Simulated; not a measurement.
# Sr: the change of pressure and energy less free atoms with volume per atom

Results calculated with an electronic-structure code, not measured. Periodic Kohn-Sham DFT of a crystal at fixed atoms; pressure and stress are positive in compression; the energy is the free energy less that of spherical unpolarised free atoms; site moments are those in the method's own spheres, positive along +z.

Cell of the first row (space group P6_3/mmc, No. 194):
```
Sr
1.0
      4.2119     0.0000     0.0000
     -2.1060     3.6476     0.0000
      0.0000     0.0000     6.9041
Sr
2
Direct
  0.33333 0.66667 0.25000
  0.66667 0.33333 0.75000
```

Settings of every row: method all-electron LAPW; functional PBE; relativity scalar; k mesh 11x11x6; filling fermi-dirac; smearing width 0.08 eV; basis error target 1 meV/atom; nucleus gaussian.

Atom start moment: 0 on all atoms.

Limits: the cell comes from a prototype or a list of computed structures and needn't be the stable phase.

| row | volume per atom (Å³) | pressure (GPa) | energy less free atoms (eV/atom) |
| --- | --- | --- | --- |
| 1 | 53.036 | 0.519 | -1.6202 |
| 2 | 54.14 | 0.256 | -1.6228 |
| 3 | 55.245 | ? | ? |
| 4 | 56.35 | -0.211 | -1.623 |
| 5 | 57.455 | -0.418 | -1.6208 |

Question: what pressure and energy less free atoms should row 3 give?

Worked fit of pressure. Take u = (V_r/V)^(2/3) − 1 with V_r = 55.245 Å³ an atom, which is twice the finite (Eulerian) strain; such expansions in the strain, on which the Birch-Murnaghan equation of state is built, carry the rest volume and the bulk modulus. The shown rows have u = 0.02758, 0.01356, -0.01312, -0.02581. Least squares give pressure = 0.0132 + 17.495 × u + 30.6 × u² GPa; a straight line predicts inner rows, each left out in turn, worse (root mean square 0.013 against 0.00015 GPa). All shown rows lie on it to the printed digit. The pressure vanishes at u = -0.0008, or V = 55.31 Å³ an atom, and there the bulk modulus at fixed shape and fractions is B = −V dP/dV = (2/3)(1 + u) dP/du = 11.6 GPa. Letting shape and atoms relax would as a rule lower it, by much in layered, chain or molecular crystals. The withheld row has u = 0, so the fit gives 0.0132 + 17.495 × (0) + 30.6 × (0)² = 0.013 GPa.

The calculation gave 0.013 GPa. The fit meets it to the printed digit.

Worked fit of energy less free atoms. Take u = (V_r/V)^(2/3) − 1 with V_r = 55.245 Å³ an atom, which is twice the finite (Eulerian) strain; such expansions in the strain, on which the Birch-Murnaghan equation of state is built, carry the rest volume and the bulk modulus. The shown rows have u = 0.02758, 0.01356, -0.01312, -0.02581. Least squares give energy less free atoms = −1.6237 + 0.0038 × u + 4.48 × u² eV/atom; a straight line predicts inner rows, each left out in turn, worse (root mean square 0.0018 against 5.9e-05 eV/atom). All shown rows lie on it to the printed digit. The withheld row has u = 0, so the fit gives −1.6237 + 0.0038 × (0) + 4.48 × (0)² = -1.6237 eV/atom.

The calculation gave -1.6237 eV/atom. The fit meets it to the printed digit.

Time and hardware: 5 timed runs behind this (inputs of 2 atoms) needed 6.8 to 11 s of wall time each (median 8.2 s), on one thread (processor not recorded). The program was a development build.
